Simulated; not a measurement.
# A plane-wave run on Al₂Ni

Input file of the program:

```yaml
crystal:
  lattice:
    - [2.78146, 1.626296, -0.003118]
    - [2.753146, -1.577826, -0.068923]
    - [1.91791, -0.234756, -12.168846]
  atoms:
    - { symbol: Ni, position: [0.024009, 0.972242, 0.992811] }
    - { symbol: Al, position: [0.629177, 0.652667, 0.100256] }
    - { symbol: Al, position: [0.356039, 0.359593, 0.922798] }
kpoints:
  mp_grid: { grid: [6, 7, 2], shift: [0.5, 0.5, 0.0] }
magnetization:
  spin_polarized: false
scf:
  occupations: { method: fermi_dirac }
  lower_state_search: "off"
  max_iter: 200
hamiltonian:
  pseudopotentials: { kind: paw }
  xc: pbe
basis:
  ecutwfc: 420
  fft_grid_basis: typed
output:
  forces: true
  stress: true
  eigenvalues: true
  bader: true
  populations: true
  elf: true
  write_potential: true
  volumetric_format: npy
  dos:
    e_range: [-12, 8]
    de: 0.05
    projected: { site_lists: { Al: [Al], Ni: [Ni] } }
checkpoint:
  read: saved_state
```

The run starts from an earlier solution of this cell. 

Output (shortened):

```
SCF iter   1: F=—  Δρ=1.08e-3  dr2=2.38e-3
SCF iter   2: F=—  Δρ=2.14e-4  dr2=5.30e-5
SCF iter   3: F=—  Δρ=7.72e-5  dr2=2.48e-5
SCF iter   4: F=—  Δρ=1.63e-4  dr2=1.67e-5
SCF iter   5: F=—  Δρ=5.75e-5  dr2=2.43e-6
SCF iter   6: F=—  Δρ=1.02e-5  dr2=1.22e-7
SCF iter   7: F=-6911.9506 eV  Δρ=1.56e-6  dr2=7.59e-9
Free energy (F): -6911.9506 eV
Harris-Foulkes:  -6911.9506 eV  (|F-HF|=2.86e-9)
Internal energy: -6911.9061 eV  (E = F + TS)
E sigma→0 (E₀):  -6911.9283 eV
Entropy (-TS):   -0.0445 eV (-14.838 meV/atom)
Fermi energy:    1.9995 eV
--- Per-component energies (eV) ---
  E_band       = -608.0733
  E_kinetic    = 341.7330
  E_local      = -12141.1579  (includes V_loc(G=0)·N_el)
  E_nonlocal   = 661.3418
  E_hartree    = 5620.4323
  E_xc         = -167.3511
  E_vxc        = -171.1402  (∫ρ·V_xc dr)
  E_paw        = -2568.7315  (= ΣΔE_a)
  E_vpaw       = -539.7225  (= ΣTr[D̂ρ^β])
  E_aug_tail   = 0.0005  (compensation charges beyond the density's cutoff)
  E_ewald      = 1341.8268
  E_smearing   = -0.0445  (= −TS)
--- Forces (eV/Å), atoms counted from 1 ---
  atom   1  Ni     0.3853    -1.9061    -2.8099
  atom   2  Al    -0.5159     0.8365    -2.2659
  atom   3  Al     0.1306     1.0696     5.0757
--- Stress (GPa, compression-positive) ---
       17.8682      -0.6869       0.9170
       -0.6869      16.7958       0.0851
        0.9170       0.0851      10.8088
  P = ⅓ Tr σ = 15.1576 GPa (151.576 kbar)
--- Löwdin populations: 3 sites ---
  site symbol       q [e]
     0     Ni     17.7818
     1     Al      3.0063
     2     Al      2.9659
  spilling = 0.0103 (of n_electrons = 24.0000)
--- Bader charges: 3 sites ---
  site symbol  charge [e]  shift [e]
     0     Ni     -3.1290     0.0024
     1     Al      1.3765     0.0003
     2     Al      1.7525     0.0026
```

Origin: a cell with some sites substituted, so it need not be a known compound. Caveats: the exchange-correlation potential is rough where the density is thin; no spin polarisation, so a magnetic state may lie lower; the k mesh is coarse if the cell is a metal; atoms or cell far from equilibrium.

The run behind this (3 atoms in its input) needed 65 s on 2 threads (processor not recorded). The program was a development build.
